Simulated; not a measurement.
**RbLuS2 (NaFeO2-type structure)**

The computed numbers are results of PBE, scalar-relativistic (no spin polarisation) in a plane-wave PAW code at 420 eV, Γ-centred 10×10×10 mesh, 0.05 eV Gaussian smearing; PAW files: the program's generated set soft_2.

```
CELL_PARAMETERS angstrom
2.00064 1.15507 7.66234
-2.00064 1.15507 7.66234
0.00000 -2.31013 7.66234
ATOMIC_POSITIONS crystal
Rb 0.50000 0.50000 0.50000
Lu 0.00000 0.00000 0.00000
S 0.27033 0.27033 0.27033
S 0.72967 0.72967 0.72967
```

The start was a prototype's sites filled with these elements; the Crystallography Open Database holds the compound in this structure.

Cell and atoms are those of this level's equilibrium.

The cell has space group R-3m (read at 0.01 Å). In it the stress is 0.01, 0.01, 0.02, 0.00, 0.00, 0.00 GPa and the largest force component 0.001 eV/Å. Each change below starts from this cell, without further relaxation. Stress is in GPa, positive in compression, in the order xx, yy, zz, yz, xz, xy; energies are counted from the cell above.

Question: One atom was moved along a Cartesian axis, and these forces appeared. Which atom, and about how far?
```
atom  Fx (eV/Å)      Fy      Fz
 Rb1      0.000   0.009   0.000
 Lu2      0.000  -0.500   0.013
  S3      0.000   0.293  -0.060
  S4      0.000   0.197   0.047
```

Answer: Atom 2 (Lu) is moved by 0.12 Å along y; the energy changes by 29.5 meV per cell.

Question: One atom was moved along a Cartesian axis, and these forces appeared. Which atom, and about how far?
```tsv
atom	Fx (eV/Å)	Fy	Fz
Rb1	0.111	0.021	0.036
Lu2	0.414	-0.134	-0.187
S3	0.248	-0.006	-0.009
S4	-0.773	0.118	0.160
```

Answer: Atom 4 (S) is moved by 0.20 Å along x; the energy changes by 76.5 meV per cell.

Question: A single strain component, atoms carried along, gave the stress -0.92, -0.28, -0.29, -0.11, 0.00, 0.00. Which component, and about how large?

Answer: An engineering strain of 1 % in xx; the energy changes by 3.1 meV per cell.

Question: What stress follows from an engineering strain of 2 % in zz, atoms carried along?

Answer: -0.59, -0.59, -1.83, 0.00, 0.00, 0.00 GPa; the energy changes by 12.1 meV per cell. The gap on the mesh goes from 2.33 eV to 2.32 eV.
| atom | Fx (eV/Å) | Fy | Fz |
| --- | --- | --- | --- |
| Rb1 | 0.000 | 0.000 | 0.000 |
| Lu2 | 0.000 | 0.000 | 0.000 |
| S3 | 0.000 | 0.000 | 0.118 |
| S4 | 0.000 | 0.000 | -0.118 |
The change of the stress over the strain gives a clamped-atom stiffness of about 92 GPa for this component, a secant value that lies under the elastic constant in tension and over it in compression, by several per cent for each per cent of strain.
In a harmonic crystal the energy would rise by V(½Cε² − σ₀ε), with σ₀ the stress of the unstrained cell, = 12.0 meV, which matches.

Question: All atoms and the cell are disturbed at random:
```
CELL_PARAMETERS angstrom
1.90050 1.16704 7.60764
-2.08405 1.12581 7.66178
-0.12748 -2.33455 7.64100
ATOMIC_POSITIONS crystal
Rb 0.49675 0.50894 0.49637
Lu 0.00653 0.99415 0.99777
S 0.27317 0.25780 0.28009
S 0.72355 0.73912 0.72576
```
Give the energy change, the stress and the forces.

Answer: 29.0 meV per cell; stress 0.41, -0.06, 0.49, -0.06, 1.32, -0.23 GPa. The gap on the mesh goes from 2.33 eV to 2.24 eV.
```tsv
atom	Fx (eV/Å)	Fy	Fz
Rb1	0.029	-0.029	-0.080
Lu2	-0.103	-0.085	0.134
S3	-0.230	0.139	-0.083
S4	0.304	-0.025	0.029
```

Question: All atoms and the cell are disturbed at random:
```
CELL_PARAMETERS angstrom
1.92672 1.24190 7.80018
-2.09836 1.20007 7.85130
-0.12204 -2.27712 7.80089
ATOMIC_POSITIONS crystal
Rb 0.51759 0.50024 0.49508
Lu 0.03149 0.96458 0.99550
S 0.23311 0.28679 0.30195
S 0.71781 0.74839 0.70746
```
Give the energy change, the stress and the forces.

Answer: 271.2 meV per cell; stress 0.78, 1.30, 0.62, -1.23, 0.32, -0.76 GPa. The gap on the mesh goes from 2.33 eV to 2.45 eV.
| atom | Fx (eV/Å) | Fy | Fz |
| --- | --- | --- | --- |
| Rb1 | -0.124 | -0.066 | -0.368 |
| Lu2 | -0.814 | -0.207 | 0.923 |
| S3 | 0.549 | 0.545 | -1.117 |
| S4 | 0.389 | -0.272 | 0.562 |

Semilocal functionals underestimate band gaps, commonly by a third or more. These numbers lack spin–orbit coupling.

The restoring forces show a stiff Lu–S framework held together by softer Rb–S contacts. When a sulfur atom is displaced along x, Lu takes up 0.414 eV/Å and Rb only 0.111 eV/Å. This fits the short, polar bonds of small trivalent Lu, whereas large monovalent Rb binds sulfur mainly through weaker electrostatic attraction.

Yet the clamped-atom stiffness along the layer normal, about 92 GPa, is nearly matched by the in-plane response to xx strain. The layers are bridged by ionic Rb–S bonding rather than separated by a van der Waals gap, but the similarity also reflects the frozen internal coordinates. Under zz extension the forces drive both sulfur atoms towards their nearest Lu planes, so relaxation would shift much of the stretch into the Rb layers and soften this direction. Near-isotropy of the relaxed crystal therefore does not follow.

The gap barely responds to zz strain; its larger, opposite shifts in the two random distortions cannot be assigned to strain or atomic displacement separately.

Time and hardware: 7 timed runs behind this (PBE single point; inputs of 4 atoms) needed 6.5 to 58 s of wall time each (median 48 s), on 2 threads of Intel Xeon Platinum 8375C (Ice Lake). Launch command: `dft run input.yaml --threads 2 --pin off --max-ram 2662MiB --backend cpu --events-out ev --progress --plain --runs-dir out`. The hosts were shared, so the times are rough. The program was a development build.
